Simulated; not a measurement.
# A strain series on CsH (rocksalt): biaxial in x and y, z held

CsH in the rocksalt structure, relaxed with r2SCAN, then strained (biaxial in x and y, z held; changes of length per length, axes as in the cell below) with the atoms relaxed again within the symmetry that is left. It is cubic, Fm-3m (No. 225); a = 6.379 Å in the conventional setting, 32.44 Å³ an atom. Cs is surrounded by 6 H at 3.19 Å; H is surrounded by 6 Cs at 3.19 Å. Calculated for a static, non-magnetic cell.

```
Cs H
1.0
     0.00000    3.18927    3.18927
     3.18927    0.00000    3.18927
     3.18927    3.18927    0.00000
Cs H
1 1
Direct
  0.00000 0.00000 0.00000
  0.50000 0.50000 0.50000
```

Gaps are the least over each mesh (PBE 8×8×8, r2SCAN 8×8×8, HSE06 6×6×6 when unstrained) and the special points, which keep their unstrained names; stress is the change from the unstrained cell, compression positive.

| strain (%) | gap, PBE (eV) | gap, r2SCAN (eV) | gap, HSE06 (eV) | edges, HSE06 | in-plane stress, r2SCAN (GPa) | energy rise, r2SCAN (meV/atom) |
| --- | --- | --- | --- | --- | --- | --- |
| -3.39 | 2.241 | 2.591 | 3.178 | L | +1.12 | 7.1 |
| 0.0 | 2.332 | 2.682 | 3.261 | L | 0.00 | 0.0 |
| +2.17 | 2.373 | 2.723 | 3.295 | L | -0.51 | 2.3 |
| +2.54 | 2.378 | 2.729 | 3.300 | L | -0.58 | 3.2 |
| +2.56 | 2.379 | 2.729 | 3.300 | L | -0.59 | 3.2 |

Between zero and the nearest strains the slope of the HSE06 gap against strain is +0.024 eV per percent for negative and +0.016 for positive strain.

Spin-orbit coupling is left out.

The meshes of the hybrids are coarse, so their gaps aren't converged to the digits shown.

Wall time of the runs with 2 atoms in the input: PBE single point (5 runs), 0.65 to 2.9 s each; r2SCAN single point (5 runs), 1.2 to 6.1 s each; HSE06 single point (5 runs), 20 s to 2.2 min each. They ran on 2 to 4 threads of Arm Neoverse N1 or Arm Neoverse V1 (where recorded). Launch command of the longest: `dft run input.yaml --threads 4 --pin off --max-ram 3686MiB --backend cpu --events-out ev --progress --plain --runs-dir out`. Each time covers all that its run computed. Some hosts were shared, and the program was a development build.
